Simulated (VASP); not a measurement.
Write the native input for VASP 6.6.1 that does the following.

- Task: band structure
- Functional: PBEsol
- Potentials or basis: VASP PAW PBE potentials, release 64 (In_d, Bi_d)
- Cutoff: 520 eV
- k mesh: 10 × 10 × 10
- Occupations: gaussian, width 0.03 eV
- Spin: no spin polarisation
- Further INCAR settings: ALGO = Fast; EDIFF = 1e-07; NBANDS = 21

The structure of InBi lies in POSCAR:

```
InBi                                    
1.0
    0.0000000000      3.3609158799      3.3609158799
    3.3609158799      0.0000000000      3.3609158799
    3.3609158799      3.3609158799      0.0000000000
  In              Bi            
     1     1
Direct
     0.0000000000000000    0.0000000000000000    0.0000000000000000
     0.2500000000000000    0.2500000000000000    0.2500000000000000
```

The cell was built by a generator and needn't be a form met in nature.

These files were run (other wordings do the same):

INCAR

```
SYSTEM = InBi
ALGO = Fast
EDIFF = 1E-7
ENCUT = 520
GGA = PS
ICORELEVEL = 1
ISIF = 2
ISMEAR = 0
LASPH = .True.
LCHARG = .False.
LREAL = .False.
LWAVE = .False.
NBANDS = 21
NELM = 80
PREC = Accurate
SIGMA = 0.03
```

KPOINTS

```
k-points
0
Gamma
  10 10 10
  0 0 0
```

KPOINTS_OPT

```
explicit points
109
Reciprocal
 0.0000000000  0.0000000000  0.0000000000 1
 0.0555555556  0.0000000000  0.0555555556 1
 0.1111111111  0.0000000000  0.1111111111 1
 0.1666666667  0.0000000000  0.1666666667 1
 0.2222222222  0.0000000000  0.2222222222 1
 0.2777777778  0.0000000000  0.2777777778 1
 0.3333333333  0.0000000000  0.3333333333 1
 0.3888888889  0.0000000000  0.3888888889 1
 0.4444444444  0.0000000000  0.4444444444 1
 0.5000000000  0.0000000000  0.5000000000 1
 0.5000000000  0.0000000000  0.5000000000 1
 0.5000000000  0.0277777778  0.5277777778 1
 0.5000000000  0.0555555556  0.5555555556 1
 0.5000000000  0.0833333333  0.5833333333 1
 0.5000000000  0.1111111111  0.6111111111 1
 0.5000000000  0.1388888889  0.6388888889 1
 0.5000000000  0.1666666667  0.6666666667 1
 0.5000000000  0.1944444444  0.6944444444 1
 0.5000000000  0.2222222222  0.7222222222 1
 0.5000000000  0.2500000000  0.7500000000 1
 0.5000000000  0.2500000000  0.7500000000 1
 0.4861111111  0.2638888889  0.7500000000 1
 0.4722222222  0.2777777778  0.7500000000 1
 0.4583333333  0.2916666667  0.7500000000 1
 0.4444444444  0.3055555556  0.7500000000 1
 0.4305555556  0.3194444444  0.7500000000 1
 0.4166666667  0.3333333333  0.7500000000 1
 0.4027777778  0.3472222222  0.7500000000 1
 0.3888888889  0.3611111111  0.7500000000 1
 0.3750000000  0.3750000000  0.7500000000 1
 0.3750000000  0.3750000000  0.7500000000 1
 0.3333333333  0.3333333333  0.6666666667 1
 0.2916666667  0.2916666667  0.5833333333 1
 0.2500000000  0.2500000000  0.5000000000 1
 0.2083333333  0.2083333333  0.4166666667 1
 0.1666666667  0.1666666667  0.3333333333 1
 0.1250000000  0.1250000000  0.2500000000 1
 0.0833333333  0.0833333333  0.1666666667 1
 0.0416666667  0.0416666667  0.0833333333 1
 0.0000000000  0.0000000000  0.0000000000 1
 0.0000000000  0.0000000000  0.0000000000 1
 0.0555555556  0.0555555556  0.0555555556 1
 0.1111111111  0.1111111111  0.1111111111 1
 0.1666666667  0.1666666667  0.1666666667 1
 0.2222222222  0.2222222222  0.2222222222 1
 0.2777777778  0.2777777778  0.2777777778 1
 0.3333333333  0.3333333333  0.3333333333 1
 0.3888888889  0.3888888889  0.3888888889 1
 0.4444444444  0.4444444444  0.4444444444 1
 0.5000000000  0.5000000000  0.5000000000 1
 0.5000000000  0.5000000000  0.5000000000 1
 0.5138888889  0.4722222222  0.5138888889 1
 0.5277777778  0.4444444444  0.5277777778 1
 0.5416666667  0.4166666667  0.5416666667 1
 0.5555555556  0.3888888889  0.5555555556 1
 0.5694444444  0.3611111111  0.5694444444 1
 0.5833333333  0.3333333333  0.5833333333 1
 0.5972222222  0.3055555556  0.5972222222 1
 0.6111111111  0.2777777778  0.6111111111 1
 0.6250000000  0.2500000000  0.6250000000 1
 0.6250000000  0.2500000000  0.6250000000 1
 0.6111111111  0.2500000000  0.6388888889 1
 0.5972222222  0.2500000000  0.6527777778 1
 0.5833333333  0.2500000000  0.6666666667 1
 0.5694444444  0.2500000000  0.6805555556 1
 0.5555555556  0.2500000000  0.6944444444 1
 0.5416666667  0.2500000000  0.7083333333 1
 0.5277777778  0.2500000000  0.7222222222 1
 0.5138888889  0.2500000000  0.7361111111 1
 0.5000000000  0.2500000000  0.7500000000 1
 0.5000000000  0.2500000000  0.7500000000 1
 0.5000000000  0.2777777778  0.7222222222 1
 0.5000000000  0.3055555556  0.6944444444 1
 0.5000000000  0.3333333333  0.6666666667 1
 0.5000000000  0.3611111111  0.6388888889 1
 0.5000000000  0.3888888889  0.6111111111 1
 0.5000000000  0.4166666667  0.5833333333 1
 0.5000000000  0.4444444444  0.5555555556 1
 0.5000000000  0.4722222222  0.5277777778 1
 0.5000000000  0.5000000000  0.5000000000 1
 0.5000000000  0.5000000000  0.5000000000 1
 0.4861111111  0.4861111111  0.5277777778 1
 0.4722222222  0.4722222222  0.5555555556 1
 0.4583333333  0.4583333333  0.5833333333 1
 0.4444444444  0.4444444444  0.6111111111 1
 0.4305555556  0.4305555556  0.6388888889 1
 0.4166666667  0.4166666667  0.6666666667 1
 0.4027777778  0.4027777778  0.6944444444 1
 0.3888888889  0.3888888889  0.7222222222 1
 0.3750000000  0.3750000000  0.7500000000 1
 0.6250000000  0.2500000000  0.6250000000 1
 0.6111111111  0.2222222222  0.6111111111 1
 0.5972222222  0.1944444444  0.5972222222 1
 0.5833333333  0.1666666667  0.5833333333 1
 0.5694444444  0.1388888889  0.5694444444 1
 0.5555555556  0.1111111111  0.5555555556 1
 0.5416666667  0.0833333333  0.5416666667 1
 0.5277777778  0.0555555556  0.5277777778 1
 0.5138888889  0.0277777778  0.5138888889 1
 0.5000000000  0.0000000000  0.5000000000 1
 0.0000000000  0.0000000000  0.0000000000 1
 0.3750000000  0.3750000000  0.7500000000 1
 0.5000000000  0.5000000000  0.5000000000 1
 0.6250000000  0.2500000000  0.6250000000 1
 0.5000000000  0.2500000000  0.7500000000 1
 0.5000000000  0.0000000000  0.5000000000 1
 0.4000000000  0.0000000000  0.4000000000 1
 0.4250000000  0.0000000000  0.4250000000 1
 0.4500000000  0.0000000000  0.4500000000 1
```

Potentials or basis: VASP PAW PBE potentials, release 64 (In_d, Bi_d).

Launch:

```sh
$ cat potpaw_PBE.64/In_d/POTCAR potpaw_PBE.64/Bi_d/POTCAR > POTCAR
$ mpirun -np 1 vasp_std > vasp.out
```

Results of the run:

```json
{"Pressure": "-0.1 GPa", "Band gap along the path": "none (metal or under the smearing width)"}
```

Caveat: the PAW data sets were made with another functional, which shifts forces and pressure a little; spin-orbit coupling is left out, which moves the levels of the heavy elements.

Run time: 3.4 min on 1 thread of AMD EPYC 7R13 Processor (Zen 3) (shared host), peak memory 0.26 GiB.
